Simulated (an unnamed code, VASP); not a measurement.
# Two plane-wave programs on BaO

```
Ba O
1.0
    -3.98325    0.00000    0.00000
     0.00000   -3.98325    0.00000
     0.00000    0.00000    5.39293
Ba O
2 2
Direct
  0.00000 0.00000 0.00000
  0.50000 0.50000 0.50000
  0.50000 0.50000 0.00000
  0.00000 0.00000 0.50000
```

Alike in both runs: task single point; functional PBEsol; k mesh 8 × 8 × 6; occupations gaussian, width 0.02 eV; no spin polarisation.

```csv
,VASP,unnamed code
version,VASP 6.6.1,unnamed code
potentials or method,"VASP PAW PBE potentials, release 64 (Ba_sv, O)","scalar-relativistic, plane waves, PAW"
plane-wave cutoff (eV),520,420
valence electrons in the cell,32,32
```

|  | VASP | unnamed code | unnamed code less VASP |
| --- | --- | --- | --- |
| gap on the k mesh at the Fermi level (eV) | 1.61 | 1.68 | +0.078 |
| least direct gap on the mesh (eV) | 1.61 | 1.68 | +0.078 |
| pressure (GPa) | -0.4 | -2.2 | -1.73 |
| largest component of the traceless stress (GPa) | 2.88 | 2.16 | -0.720 |

Caveats: the PAW data sets were made with another functional, which shifts forces and pressure a little (VASP); spin-orbit coupling is left out, which moves the levels of the heavy elements. A k mesh can miss the band edges.

How long it took:

|  | VASP | unnamed code |
| --- | --- | --- |
| wall time | not given | 3.6 s |
| run on | 1 core | 4 threads |
| processor | AMD EPYC 9R45 (Zen 5) | Intel Xeon at 2.7 GHz |
| launch command | `mpirun -np 1 vasp_std > vasp.out` | `dft run input.yaml --threads 4 --pin off --max-ram 8192MiB --backend cpu --events-out ev --progress --plain --runs-dir out` |

Each run was timed once on a shared host, so it is rough. A run may also have computed things that aren't shown. The unnamed code was a development build.
